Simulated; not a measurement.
Computed with DFT PBE, scalar-relativistic, plane waves, PAW. Several structures of Si2As were relaxed, and the powder pattern of one of them was computed from 10° to 70° in 2θ (λ = 1.5406 Å; lines under 1 % are left out).

Cu Kα1 powder pattern (kinematic, no thermal factors).
```json
{"2θ (°)": "15.12", "relative intensity": "1"}
{"2θ (°)": "19.71", "relative intensity": "51"}
{"2θ (°)": "25.30", "relative intensity": "12"}
{"2θ (°)": "27.10", "relative intensity": "100"}
{"2θ (°)": "28.41", "relative intensity": "29"}
{"2θ (°)": "29.61", "relative intensity": "61"}
{"2θ (°)": "30.51", "relative intensity": "20"}
{"2θ (°)": "31.18", "relative intensity": "19"}
{"2θ (°)": "33.12", "relative intensity": "13"}
{"2θ (°)": "38.41", "relative intensity": "6"}
{"2θ (°)": "39.13", "relative intensity": "3"}
{"2θ (°)": "41.26", "relative intensity": "18"}
{"2θ (°)": "41.45", "relative intensity": "1"}
{"2θ (°)": "47.17", "relative intensity": "29"}
{"2θ (°)": "48.35", "relative intensity": "18"}
{"2θ (°)": "48.42", "relative intensity": "49"}
{"2θ (°)": "48.96", "relative intensity": "15"}
{"2θ (°)": "49.78", "relative intensity": "18"}
{"2θ (°)": "51.96", "relative intensity": "2"}
{"2θ (°)": "52.94", "relative intensity": "22"}
{"2θ (°)": "53.27", "relative intensity": "7"}
{"2θ (°)": "54.43", "relative intensity": "10"}
{"2θ (°)": "55.90", "relative intensity": "3"}
{"2θ (°)": "58.26", "relative intensity": "17"}
{"2θ (°)": "58.79", "relative intensity": "6"}
{"2θ (°)": "59.55", "relative intensity": "5"}
{"2θ (°)": "60.28", "relative intensity": "2"}
{"2θ (°)": "60.38", "relative intensity": "5"}
{"2θ (°)": "66.92", "relative intensity": "10"}
{"2θ (°)": "68.54", "relative intensity": "2"}
{"2θ (°)": "69.50", "relative intensity": "1"}
```

Question: Which structure gives it?
A.

Space group R-3m:H (No. 166). a = 3.661 Å, b = 3.661 Å, c = 15.777 Å, α = 90.00°, β = 90.00°, γ = 120.00°
| atom | site | symmetry | x | y | z |
| --- | --- | --- | --- | --- | --- |
| Si | 6c | 3m | 0.6667 | 0.3333 | 0.7593 |
| As | 3a | -3m | 0.0000 | 0.0000 | 0.0000 |

B.

Space group I4_1/amd:1 (No. 141). a = 4.834 Å, b = 4.834 Å, c = 8.729 Å, α = 90.00°, β = 90.00°, γ = 90.00°
```json
{"atom": "Si", "site": "8e", "symmetry": "2mm.", "x": "0.0000", "y": "0.5000", "z": "0.1057"}
{"atom": "As", "site": "4b", "symmetry": "-4m2", "x": "0.5000", "y": "0.0000", "z": "0.2500"}
```

C.

Space group P4/nmm:1 (No. 129). a = 3.281 Å, b = 3.281 Å, c = 10.151 Å, α = 90.00°, β = 90.00°, γ = 90.00°
```
atom  site  symmetry       x       y       z
  Si    2c       4mm  0.5000  0.0000  0.7841
  Si    2c       4mm  0.5000  0.0000  0.0975
  As    2c       4mm  0.5000  0.0000  0.3471
```

D.

Space group Pmmn:1 (No. 59). a = 3.718 Å, b = 7.034 Å, c = 5.855 Å, α = 90.00°, β = 90.00°, γ = 90.00°
```
atom  site  symmetry       x       y       z
  Si    4e       m.. 0.0000  0.8332  0.4413
  As    2a       mm2  0.0000  0.0000  0.0875
```

Answer: D. Its strongest line, at 2θ = 27.10°, has d = λ/(2 sin θ) = 3.287 Å and is the (1 1 0) reflection of the conventional Pmmn cell with a = 3.718 Å, b = 7.034 Å, c = 5.855 Å. The others have their strongest lines at 30.4° (A); 36.0° (B); 38.8° (C).

The cells needn't be stable.
